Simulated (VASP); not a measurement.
# PbS, relaxation of the atoms: which settings are enough?

PbS, molecule in box, 2 atoms in the cell. PBE; PAW potentials S, Pb_d (PBE set). VASP 6.6.1.

Wanted: energy within 2 meV/atom; shortest distances from each atom, periodic images included within 0.005 Å.

What the run is for: geometry.

Caution: several EDIFFG values stop at the same step here, so the series hardly tests them.

POSCAR:
```
PbS
1.0
    9.0000000000      0.0000000000      0.0000000000
    0.0000000000      9.0000000000      0.0000000000
    0.0000000000      0.0000000000     12.0000000000
S Pb
1 1
Direct
    0.4959110000      0.5032870000      0.4108750000
    0.4985430000      0.4981150000      0.5992580000
```

The series start from Plane-wave cutoff (eV): 340; Ionic threshold (EDIFFG): -0.01; Precision mode (PREC): Accurate; Relaxation algorithm: IBRION=2; Electronic steps between moves: NELMIN=4 ALGO=Normal. Each series keeps the choices made before it, and each single choice may use up half of a tolerance.

## Plane-wave cutoff (eV)

| Plane-wave cutoff (eV) | Energy less reference (meV/atom) | Shortest distances from each atom, periodic images included, largest deviation (Å) | SCF iterations |
|---|---|---|---|
| 230 | 15.0 | 0.0011 | 64 |
| 260 | 3.3 | 0.0005 | 66 |
| 300 | 1.9 | 0.0000 | 66 |
| 340 | 1.2 | 0.0000 | 65 |
| 420 | -0.1 | 0.0000 | 66 |
| 520 (reference) | 0.0 | 0.0000 | 65 |

Chosen: 420, the loosest value from which every tighter one stays within half of the tolerance.

## Ionic threshold (EDIFFG)

| Ionic threshold (EDIFFG) | Energy less reference (meV/atom) | Shortest distances from each atom, periodic images included, largest deviation (Å) | SCF iterations |
|---|---|---|---|
| -0.1 | 0.0 | 0.0000 | 66 |
| -0.05 | 0.0 | 0.0000 | 66 |
| -0.02 | 0.0 | 0.0000 | 66 |
| -0.01 | 0.0 | 0.0000 | 66 |
| -0.005 | 0.0 | 0.0000 | 66 |
| -0.002 (reference) | 0.0 | 0.0000 | 66 |

Chosen: -0.1.

The chosen run and the next tighter one took the same steps, so the threshold itself isn't tested here.

## Precision mode (PREC)

| Precision mode (PREC) | Energy less reference (meV/atom) | Shortest distances from each atom, periodic images included, largest deviation (Å) | SCF iterations |
|---|---|---|---|
| Normal | 0.0 | 0.0000 | 64 |
| Accurate (reference) | 0.0 | 0.0000 | 66 |

Chosen: Normal.

## Relaxation algorithm

| Relaxation algorithm | Energy less reference (meV/atom) | Shortest distances from each atom, periodic images included, largest deviation (Å) | SCF iterations | Time (s) |
|---|---|---|---|---|
| IBRION=2 | 0.0 | 0.0000 | 64 | 50 |
| IBRION=2 POTIM=0.2 | 0.0 | 0.0002 | 61 | 46 |
| IBRION=2 POTIM=0.8 | 0.0 | 0.0003 | 67 | 53 |
| IBRION=1 | 0.1 | 0.0045 | 64 | 51 |
| IBRION=1 POTIM=0.2 | 0.0 | 0.0010 | 61 | 47 |
| IBRION=1 POTIM=0.3 NFREE=3 | 0.0 | 0.0008 | 60 | 47 |
| IBRION=3 POTIM=0.2 SMASS=0.4 | 0.1 | 0.0040 | 116 | 86 |
| IBRION=3 POTIM=0.3 | 0.1 | 0.0053 | 65 | 47 |

Chosen: IBRION=2; no other choice that stays within half of the tolerance saves 30 % of the time.

## Electronic steps between moves

| Electronic steps between moves | Energy less reference (meV/atom) | Shortest distances from each atom, periodic images included, largest deviation (Å) | SCF iterations |
|---|---|---|---|
| NELMIN=4 ALGO=Normal | 0.0 | 0.0000 | 64 |
| ALGO=Normal | 0.0 | 0.0000 | 64 |
| NELMIN=4 MAXMIX=40 ALGO=Normal | 0.0 | 0.0000 | 59 |
| NELMIN=4 ALGO=Fast | 0.0 | 0.0000 | 68 |
| NELMIN=4 MAXMIX=40 ALGO=Fast | 0.0 | 0.0000 | 65 |

Chosen: NELMIN=4 ALGO=Normal.

## All choices together

| Input | Energy less reference (meV/atom) | Shortest distances from each atom, periodic images included, largest deviation (Å) |
|---|---|---|
| the program's defaults (naive) | 11.3 | 0.0033 |
| chosen settings | -0.1 | 0.0001 |
| reference settings throughout | 0.0 | 0.0000 |

The tolerance is met.

Values of the reference run: Shortest distances from each atom, periodic images included: 2.311, 9, 9, 9, 2.311, 9, 9, 9 Å.

## The input

INCAR:
```
GGA = PE
ISMEAR = 0
SIGMA = 0.03
LWAVE = F
LCHARG = F
ISIF = 0
NSW = 120
PREC = Normal
LASPH = T
LREAL = F
ALGO = Normal
EDIFF = 1E-7
NELM = 120
GGA_COMPAT = F
IBRION = 2
EDIFFG = -0.1
NELMIN = 4
ENCUT = 420
EFERMI = MIDGAP
NELMDL = -8
```

KPOINTS:
```
k-points
0
Gamma
  1 1 1
```

Commands:
```
cat potpaw_PBE.64/S/POTCAR potpaw_PBE.64/Pb_d/POTCAR > POTCAR
mpirun -np 1 vasp_gam > vasp.out
```

The chosen input took VASP 6.6.1 50 s on 1 core (Intel Xeon Platinum 8488C (Sapphire Rapids)), a shared host.

## An input that fails: mixing far too strong

VASP's message: ERROR FEXCP: supplied Exchange-correletion table is too small, maximal index : 4848.

Changes against the starting input:
```
- NSW = 120
- NELM = 120
+ NSW = 30
+ NELM = 63
+ IMIX = 1
+ AMIX = 2.5
+ BMIX = 0.0001
```
